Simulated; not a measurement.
Ordered cells of (Sn,Pb)Se on the rocksalt lattice and the end members SnSe and PbSe in the same lattice type (27.06 and 29.47 Å³ an atom), all relaxed with r2SCAN in a plane-wave code; x is the share of Pb. Simulated, non-magnetic, generated structures, which need not be known phases.

- SnPbSe2 (R-3m, 4 atoms): the symmetry is R-3m (No. 166, trigonal); a = 4.313 Å, c = 21.142 Å in the conventional setting, 28.38 Å³ an atom. Sn has 6 Se at 3.02 Å; Pb has 6 Se at 3.08 Å; Se has 3 Sn at 3.02 Å and 3 Pb at 3.08 Å.
- SnPbSe2 (P4/mmm, 4 atoms): space group P4/mmm (No. 123), tetragonal; a = 4.308 Å, c = 6.115 Å in the conventional setting, 28.37 Å³ an atom. Sn has 6 Se at 3.05–3.06 Å; Se has 4 Pb at 3.05 Å and 2 Sn at 3.06 Å; Pb has 6 Se at 3.05–3.06 Å; Se has 4 Sn at 3.05 Å and 2 Pb at 3.06 Å.

```csv
cell,x,energy above the end members (meV/atom),volume against the straight line (%)
"SnPbSe2 (R-3m, 4 atoms)",0.500,+6,+0.4
"SnPbSe2 (P4/mmm, 4 atoms)",0.500,+9,+0.4
```
The energies are static r2SCAN values for these orderings, counted from the weighted end members.

Timing: 17 timed runs behind this (inputs of 2 to 4 atoms) took 1.1 s to 2.4 min of wall time each (median 20 s), on 2 to 4 threads of various AMD EPYC and Arm Neoverse processors. The hosts were shared, and the program was a development build.
